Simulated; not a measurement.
```
O Rb
1.0
     0.00000    2.97108    2.97108
     2.97108    0.00000    2.97108
     2.97108    2.97108    0.00000
O Rb
1 2
Cartesian
  0.0000 0.0000 0.0000
  1.4855 1.4855 1.4855
  4.4566 4.4566 4.4566
```

RPA correlation and exact exchange on PBE orbitals, hard PAW set made for 700 eV; 4×4×4 mesh, wave cutoff 700 eV, correlation extrapolated to infinite response cutoff from cutoffs up to 280 eV, 44 electrons, all correlated, 359 empty bands, long-wavelength term: optical limit. The band count ends below the top response cutoff.

The cell is then scaled evenly to 1.128 times this volume.

Energy change of the cell: PBE -0.853 eV (mean pressure +20.4 GPa).

Problem. What change follows for the Hartree-Fock expression on these orbitals, RPA correlation and the RPA total?

Solution. The Hartree-Fock expression on these orbitals: -1.107 eV (mean pressure +26.5 GPa). RPA correlation: +0.326 eV (mean pressure -7.8 GPa). The RPA total: -0.780 eV (mean pressure +18.7 GPa).

This ran on a trial build of the method. The cell is a model at fixed atoms and needn't be the relaxed known crystal. Spin-orbit coupling is left out. The correlation step scatters with the plane-wave count, here by about 0.01 eV. The mesh is coarse, so these steps aren't converged.
